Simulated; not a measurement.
# SrO: phonon heat capacity and phonon entropy against temperature

Plane-wave density functional theory, PAW datasets, Gaussian smearing 0.05 eV: harmonic lattice thermodynamics at fixed volume from displacements in the supercell given; kB is Boltzmann's constant. The results are calculated, by an electronic-structure code.

Structure of every row (space group Fm-3m, No. 225):
```
cell vectors (Å)
   0.0000     2.5612     2.5612
   2.5612     0.0000     2.5612
   2.5612     2.5612     0.0000
atoms (fractions of the cell vectors)
Sr  0.50000  0.50000  0.50000
O   0.00000  0.00000  0.00000
```

Settings of every row: paw set soft_2; functional PBEsol; spin treatment none; moment partition spheres; spin axis none; wave cutoff 420 eV; SCF start atoms; lower state search light; symmetry use detected; k mesh of unit cell 9x9x9; supercell 3x3x3.

Atom first moment, atom hubbard u: 0 on all atoms.

```
row  temperature (K)  phonon heat capacity (kB per atom)  phonon entropy (kB per atom)  phonon free energy (meV per atom)
  1              200                               2.412                         2.307                              23.68
  2              300                               2.706                          3.35                              -0.91
  3              400                               2.827                         4.148                             -33.36
  4              500                               2.887                         4.786                             -71.94
  5              600                                2.92                         5.315                            -115.53
  6              700                               2.941                         5.767                            -163.32
  7              800                               2.955                         6.161                            -214.75
  8              900                                   ?                             ?                                  ?
  9             1000                               2.971                         6.822                            -326.83
```

Question: what phonon heat capacity and phonon entropy should row 8 give?

Worked fit of phonon heat capacity. At high temperature a harmonic heat capacity falls short of its limit by a term in 1/T², so take t = (100 K / T)². The shown rows have t = 0.25, 0.11111, 0.0625, 0.04, 0.02778, 0.02041, 0.01562, 0.01. Least squares give phonon heat capacity = 2.999 − 2.878 × t + 2.121 × t² kB per atom; a straight line predicts inner rows, each left out in turn, worse (root mean square 0.012 against 0.00084 kB per atom). The rows lie off it by 0.000, 0.001, 0.000, 0.000, -0.001, 0.000, 0.000, 0.001. The constant, 2.999 kB per atom, is to be held against the harmonic limit of 3 k_B an atom. The withheld row has t = 0.01235, so the fit gives 2.999 − 2.878 × (0.01235) + 2.121 × (0.01235)² = 2.964 kB per atom.

The calculation gave 2.964 kB per atom. The fit meets it to the printed digit.

Worked fit of phonon entropy. Entropy rises as the heat capacity times the change of ln T, so take t = ln(T / 300 K). The shown rows have t = -0.4055, 0, 0.2877, 0.5108, 0.6931, 0.8473, 0.9808, 1.204. Least squares give phonon entropy = 3.3658 + 2.69504 × t + 0.15318 × t² kB per atom; a straight line predicts inner rows, each left out in turn, worse (root mean square 0.034 against 0.011 kB per atom). The rows lie off it by 0.009, -0.016, -0.006, 0.004, 0.008, 0.008, 0.005, -0.011 (root mean square 0.0091 kB per atom), a smooth pattern that one more power would take up: the form is only approximate. The slope at t = 0, 2.7 kB per atom, estimates the heat capacity at 300 K. The withheld row has t = 1.0986, so the fit gives 3.3658 + 2.69504 × (1.0986) + 0.15318 × (1.0986)² = 6.511 kB per atom.

The calculation gave 6.509 kB per atom. The fit lies 0.002 kB per atom (0.044 % of the column's range) above it; its largest miss of a shown row is 0.016 kB per atom.

The other values of row 8: phonon free energy -269.37 meV per atom.

The PBEsol phonon run behind this took 49 s on 4 threads of Intel Xeon 6975P-C (Granite Rapids), with a peak memory of 4.5 GiB. Launch command: `dft run input.yaml --threads 4 --pin off --max-ram 8192MiB --backend cpu --events-out ev --progress --plain --runs-dir out`. The host was shared, and the program was a development build.
